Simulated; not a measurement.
# TiSe (Pm-3m): further runs

Runs on TiSe. Level: PBE. Tasks: single point.

All numbers are computed with an electronic-structure code; they aren't measurements. Logs are shortened: lines on timing, memory, paths and dates and some standing lists are left out, and cuts for length are marked.

### 1 The cell of the first run

It takes space group Pm-3m (No. 221, cubic). Conventional cell: a = 3.403 Å, b = 3.403 Å, c = 3.403 Å, α = 90.00°, β = 90.00°, γ = 90.00°. Around Ti (site symmetry m-3m) lie 8 Se at 2.95 Å. Se (site symmetry m-3m) has 8 Ti at 2.95 Å as nearest neighbours.

The cell comes from a database or a generator and needn't be the stable form of this composition.

### 2 Single point, PBE, collinear spin, antiferromagnetic start (another cell of the same crystal, with 4 atoms)

input.yaml reads:

```yaml
crystal:
  lattice:
    - [0.0, 3.40340081, 3.40340081]
    - [3.40340081, 0.0, 3.40340081]
    - [3.40340081, 3.40340081, 0.0]
  atoms:
    - { symbol: Ti, position: [0.0, 0.0, 0.0], spin: 1.0 }
    - { symbol: Ti, position: [0.5, 0.5, 0.5], spin: -1.0 }
    - { symbol: Se, position: [0.25, 0.25, 0.25] }
    - { symbol: Se, position: [0.75, 0.75, 0.75] }
hamiltonian:
  xc: pbe
  pseudopotentials: { kind: paw }
magnetization:
  spin_polarized: true
kpoints:
  mp_grid: { grid: [5, 5, 5] }
scf:
  occupations: { method: gaussian, width: 0.05 }
output:
  forces: true
  stress: true
  eigenvalues: true
```

Potentials or basis: built-in PAW.

Run with:

```sh
$ dft run input.yaml --threads 2 --pin off --max-ram 5632MiB --backend cpu --events-out ev --progress --plain --runs-dir out
```

The program printed:

```text
Warning: RAYON_NUM_THREADS=2 ignored (pool sized by the plan → 2); use --threads N
Engine: dft, x86_64-unknown-linux-gnu
Pseudopotentials: kind: paw
Pseudopotential: Ti, paw, valence charge 12, recommended cutoff 420 eV (normal), Ti.paw
Pseudopotential: Se, paw, valence charge 16, recommended cutoff 420 eV (normal), Se.paw
Functional definition: PBE
  parameter kappa = 0.804
  parameter beta = 0.06672455060314922
  exchange = pbe_x(kappa = kappa, mu = beta*pi^2/3)
  correlation = pbe_c(beta = beta)
Crystal: 4 atoms, lattice volume = 78.844 Å³
Basis set: ecut = 420 eV, 1471 PW (Γ), exchange–correlation on 72×72×72 points (8 copies of the dense FFT grid, shifted against one another)
Bands: 35, of which v1, the nominal top of the filled ones, is band 28 counted from 1 (27 counted from 0)
Symmetry: 48 space group operations
Space group: Fm-3m (ITA 225), of the structure as read, at distance tolerance 4.3e-5 Å
Magnetic group: BNS 225.121 (UNI 1623), of the structure as read, at distance tolerance 4.3e-5 Å
k-points: 10 of 125
Non-local potential: Ti, projectors of the file, l = 0: 3, l = 1: 2, l = 2: 3, l = 3: 1
Non-local potential: Se, projectors of the file, l = 0: 2, l = 1: 2, l = 2: 3, l = 3: 1
PAW form: soft (Blöchl's): semilocal exchange-correlation on the pseudo side does not see the compensation charge
PAW one-centre angular grid: Ti, 590 points (default); XC on 64 Gauss nodes
PAW one-centre angular grid: Se, 590 points (default); XC on 64 Gauss nodes
Initial density: superposition of atomic densities (chi_scale 0.1, normalization cell, long waves kept (reshape's long-wave potential 0.00 eV rms))
Starting moments: Σ|m| = 2 μB on 2 of 4 sites
Starting magnetic order: antiferromagnet; a translation exchanges its spin sublattices: spin-degenerate at every k-point
Initial wavefunctions: pseudopotential atomic-orbital guess
Functional: x = pbe(κ = 0.804, μ = 0.2195149727645171), c = pbe(β = 0.06672455060314922)
SCF iter   1: F=—  HF=-15939.917737 eV  |F-HF|=—  |Δ(HF+E_count)|=         —  Δρ=4.62e-2 (↑4.62e-2 ↓4.62e-2)  dr2=1.05e1  dr2_m=7.99e-2  M=0.000 μB ∫|m|=2.233 μB  β_m=0.30  ethr=3.10e-3  ⟨swp⟩=5.4  Hψ=1168  notcnv=0
Mixer restart at iter 1: flushing history
preconditioner: auto → Kerker (q_TF=auto, 2.577 Å⁻¹)  [metal: Δε(μ)=0.033 eV  Ē_g=5.942 eV  σ=0.050 eV  W_gap=0.36  n_scr=14 (ndim 8)  ℏωp=18.7 eV  f_vac=0.000  D(μ)=3.87/eV (n_scr^D=26)]
spin=Collinear: Kerker preconditioning applied to the charge; magnetization (m = ρ↑ − ρ↓) channel mixes plain (no charge-response kernel on spin).
SCF iter   2: F=—  HF=-15940.675852 eV  |F-HF|=—  |Δ(HF+E_count)|=   7.58e-1  Δρ=2.59e-2 (↑2.59e-2 ↓2.59e-2)  dr2=3.40e0  dr2_m=3.82e-2  M=0.000 μB ∫|m|=2.219 μB  β_m=0.46  ethr=3.10e-3  ⟨swp⟩=3.3  Hψ=680  notcnv=0  defer=13
preconditioner: auto → none  [insulator: Δε(μ)=0.088 eV  Ē_g=6.059 eV  σ=0.050 eV  W_gap=0.79  n_scr=14 (ndim 8)  ℏωp=18.7 eV  f_vac=0.000  D(μ)=2.01/eV (n_scr^D=14)  ε∞_Penn≈10.5]
SCF iter   3: F=—  HF=-15940.273553 eV  |F-HF|=—  |Δ(HF+E_count)|=   4.02e-1  Δρ=8.34e-3 (↑8.34e-3 ↓8.34e-3)  dr2=5.27e-2  dr2_m=1.38e-2  M=0.000 μB ∫|m|=2.375 μB  β_m=0.54  ethr=3.10e-3  ⟨swp⟩=2.9  Hψ=584  notcnv=0  defer=15
SCF iter   4: F=—  HF=-15940.321913 eV  |F-HF|=—  |Δ(HF+E_count)|=   4.84e-2  Δρ=3.95e-3 (↑3.95e-3 ↓3.95e-3)  dr2=1.07e-2  dr2_m=5.09e-3  M=0.000 μB ∫|m|=2.442 μB  β_m=0.73  ethr=9.42e-5  ⟨swp⟩=2.6  Hψ=742  notcnv=0  defer=19
SCF iter   5: F=—  HF=-15940.337260 eV  |F-HF|=—  |Δ(HF+E_count)|=   1.53e-2  Δρ=2.19e-3 (↑2.19e-3 ↓2.19e-3)  dr2=4.32e-3  dr2_m=2.40e-3  M=0.000 μB ∫|m|=2.542 μB  β_m=0.66  ethr=1.92e-5  ⟨swp⟩=2.0  Hψ=681  notcnv=0  defer=19
SCF iter   6: F=—  HF=-15940.336653 eV  |F-HF|=—  |Δ(HF+E_count)|=   6.06e-4  Δρ=1.10e-3 (↑1.10e-3 ↓1.10e-3)  dr2=1.22e-3  dr2_m=6.33e-4  M=0.000 μB ∫|m|=2.566 μB  β_m=0.83  ethr=7.72e-6  ⟨swp⟩=2.0  Hψ=660  notcnv=0  defer=19
SCF iter   7: F=—  HF=-15940.336616 eV  |F-HF|=—  |Δ(HF+E_count)|=   3.77e-5  Δρ=2.43e-4 (↑2.43e-4 ↓2.43e-4)  dr2=2.63e-4  dr2_m=4.81e-6  M=0.000 μB ∫|m|=2.589 μB  β_m=0.79  ethr=2.17e-6  ⟨swp⟩=2.0  Hψ=680  notcnv=0  defer=19
SCF iter   8: F=—  HF=-15940.336654 eV  |F-HF|=—  |Δ(HF+E_count)|=   3.81e-5  Δρ=5.13e-5 (↑5.13e-5 ↓5.13e-5)  dr2=1.28e-5  dr2_m=3.93e-8  M=0.000 μB ∫|m|=2.588 μB  β_m=0.89  ethr=4.69e-7  ⟨swp⟩=2.0  Hψ=430  notcnv=0  defer=19
SCF iter   9: F=—  HF=-15940.336655 eV  |F-HF|=—  |Δ(HF+E_count)|=   8.67e-7  Δρ=3.33e-6 (↑3.33e-6 ↓3.33e-6)  dr2=1.13e-8  dr2_m=5.74e-9  M=0.000 μB ∫|m|=2.589 μB  β_m=0.95  ethr=2.29e-8  ⟨swp⟩=2.0  Hψ=438  notcnv=0  defer=19
SCF iter  10: F=—  HF=-15940.336655 eV  |F-HF|=—  |Δ(HF+E_count)|=   2.28e-8  Δρ=7.83e-7 (↑7.83e-7 ↓7.83e-7)  dr2=2.43e-10  dr2_m=3.76e-10  M=0.000 μB ∫|m|=2.590 μB  β_m=0.97  ethr=2.01e-11  ⟨swp⟩=2.0  Hψ=630  notcnv=0  defer=19
SCF iter  11: F=-15940.336655 eV  HF=-15940.336655 eV  |F-HF|=9.46e-11  |Δ(HF+E_count)|=  3.97e-10  Δρ=2.15e-7 (↑2.15e-7 ↓2.15e-7)  dr2=1.19e-10  dr2_m=1.13e-11  M=0.000 μB ∫|m|=2.590 μB  ethr=1.00e-12  ⟨swp⟩=5.9  Hψ=1304  notcnv=0
SCF 1 converged in 11 iterations: F = -15940.336655 eV  dr2 = 1.19e-10
SCF converged after 11 iterations
Magnetization: 0.0000 μB (28.0000 up, 28.0000 down)
Absolute magnetization: 2.5911 μB (∫|ρ↑−ρ↓|, with the PAW one-centre terms)
Spin contamination: 0.8789 ħ² per cell (⟨S²⟩ above its minimum at these occupations)
Per-site moments (μB) at R_I (Å): [(1.0710219235877882, 1.2158155187972208), (-1.0710219235877878, 1.2158155187972206), (-5.100782568812879e-16, 1.215815518797221), (5.100782568812889e-16, 1.2158155187972206)]
Free energy (F): -15940.336655 eV
Harris-Foulkes:  -15940.336655 eV  (|F-HF|=9.46e-11)
Internal energy: -15940.336655 eV  (E = F + TS)
E sigma→0 (E₀):  -15940.336655 eV
Entropy (-TS):   -0.000000 eV (-0.000 meV/atom)
Fermi energy:    12.283123 eV
--- Per-component energies (eV) ---
  E_band       = -1017.562282
  E_kinetic    = 775.351986
  E_local      = -5961.447805  (includes V_loc(G=0)·N_el)
  E_nonlocal   = -1169.468483
  E_hartree    = 2841.610307
  E_xc         = -401.403470
  E_vxc        = -437.755110  (∫ρ·V_xc dr)
  E_paw        = -5920.288187  (= ΣΔE_a)
  E_vpaw       = 92.536998  (= ΣTr[D̂ρ^β])
  E_aug_tail   = -0.000942  (compensation charges beyond the density's cutoff)
  E_ewald      = -6104.690060
  E_smearing   = -0.000000  (= −TS)
  E_closure    = 0.000000  (closes the sum)
  Σ components = -15940.336655   (vs F -15940.336655, Δ=0.00e0)
--- Forces (eV/Å), atoms counted from 1 ---
  atom   1  Ti    -0.00000000    -0.00000000    -0.00000000
  atom   2  Ti     0.00000000    -0.00000000    -0.00000000
  atom   3  Se     0.00000000    -0.00000000     0.00000000
  atom   4  Se     0.00000000    -0.00000000     0.00000000
  max |Σ_I F_I| component: 7.51e-29 eV/Å
--- Stress (GPa, compression-positive) ---
      -11.807007       0.000000       0.000000
       -0.000000     -11.807007       0.000000
        0.000000      -0.000000     -11.807007
  P = ⅓ Tr σ = -11.8070 GPa (-118.070 kbar)
--- Band table (eV; the first three rows and the last of 20) ---
  k-point 0 ↑: bands = ["-45.6930", "-44.7161", "-36.0236", "-36.0236", "-36.0236", "-36.0226", "-36.0226", "-36.0223", "-36.0223", "-36.0223", "-36.0185", "-36.0185", "-21.9559", "-21.9559", "-21.9559", "-20.9769", "-20.9769", "-20.9769", "-2.5346", "-0.0526", "7.0345", "7.0345", "7.0345", "10.5769", "10.5769", "10.5769", "10.9118", "10.9118", "13.3888", "13.3888", "13.3888", "13.6454", "14.2170", "14.2170", "14.5481"]
  k-point 1 ↑: bands = ["-45.6929", "-44.7161", "-36.0235", "-36.0235", "-36.0235", "-36.0224", "-36.0224", "-36.0224", "-36.0222", "-36.0222", "-36.0189", "-36.0189", "-21.9569", "-21.9558", "-21.9558", "-20.9787", "-20.9775", "-20.9775", "-2.3028", "-0.3447", "7.2378", "7.2378", "7.4821", "9.3638", "9.5834", "9.5834", "11.7201", "11.7201", "12.9367", "13.3600", "13.3600", "13.4616", "13.4616", "13.5706", "14.7393"]
  k-point 2 ↑: bands = ["-45.6928", "-44.7161", "-36.0232", "-36.0232", "-36.0231", "-36.0228", "-36.0228", "-36.0227", "-36.0212", "-36.0212", "-36.0199", "-36.0199", "-21.9586", "-21.9557", "-21.9557", "-20.9816", "-20.9784", "-20.9784", "-1.7108", "-0.9884", "7.7932", "7.7932", "7.9363", "8.2712", "8.5970", "8.5970", "11.9060", "11.9060", "12.6863", "12.9410", "12.9410", "13.5524", "13.7708", "13.7708", "14.6188"]
  k-point 9 ↓: bands = ["-45.6928", "-44.7161", "-36.0233", "-36.0231", "-36.0230", "-36.0229", "-36.0227", "-36.0225", "-36.0220", "-36.0213", "-36.0199", "-36.0192", "-21.9593", "-21.9587", "-21.9564", "-20.9801", "-20.9787", "-20.9784", "-1.4389", "-1.0884", "6.1479", "6.3955", "7.9696", "8.7820", "10.3465", "10.4870", "11.4879", "11.5689", "12.7653", "12.8416", "13.1832", "13.5891", "13.8186", "14.1330", "14.3745"]
```

Run time: 4.2 s. Hardware: 2 threads of Intel Xeon at 2.70GHz, shared host; peak memory 0.43 GiB.

What came out:

| Quantity | Value |
| --- | --- |
| Free energy | -15940.3367 eV |
| Pressure | -11.8 GPa |
| Band gap on the k mesh | 0.35 eV |
| Net moment | 0.00 μB per cell |
| Absolute moment | 2.59 μB per cell |
| Site moments | Ti +1.07, -1.07; Se -0.00, +0.00 μB |

Caveat: odd divisions of the mesh miss points on the zone boundary, where band edges often lie, so the gap on the mesh can be too wide. A k mesh can miss the band edges.

### 3 Single point, PBE, collinear spin, ferrimagnetic start (another cell of the same crystal, with 4 atoms)

input.yaml: that of step 2 with these lines changed.

```diff
@@ -7,3 +7,3 @@
     - { symbol: Ti, position: [0.0, 0.0, 0.0], spin: 1.0 }
-    - { symbol: Ti, position: [0.5, 0.5, 0.5], spin: -1.0 }
+    - { symbol: Ti, position: [0.5, 0.5, 0.5], spin: -0.5 }
     - { symbol: Se, position: [0.25, 0.25, 0.25] }
```

Potentials or basis: built-in PAW.

Run with:

```sh
$ dft run input.yaml --threads 2 --pin off --max-ram 5632MiB --backend cpu --events-out ev --progress --plain --runs-dir out
```

It took 6.2 s on 2 threads of Intel Xeon at 2.70GHz, shared host; peak memory 0.43 GiB.

Results (log left out):

```
Free energy            : -15940.3367 eV
Pressure               : -11.8 GPa
Band gap on the k mesh : 0.35 eV
Net moment             : 0.00 μB per cell
Absolute moment        : 2.59 μB per cell
Site moments           : Ti +1.07, -1.07; Se +0.00 μB
```

Levels at points of the mesh, in eV from the valence-band top:
Spin up:
```tsv
k point	band 26	band 27	band 28	band 29	band 30	band 31
(0.00, 0.00, 0.00)	-1.53	-1.19	-1.19	1.28	1.28	1.28
```
Spin down:
```tsv
k point	band 25	band 26	band 27	band 28	band 29	band 30	band 31	band 32
(0.00, 0.00, 0.00)	-1.53	-1.53	-1.19	-1.19	1.28	1.28	1.28	1.54
```

Caveat: odd divisions of the mesh miss points on the zone boundary, where band edges often lie, so the gap on the mesh can be too wide. A k mesh can miss the band edges.
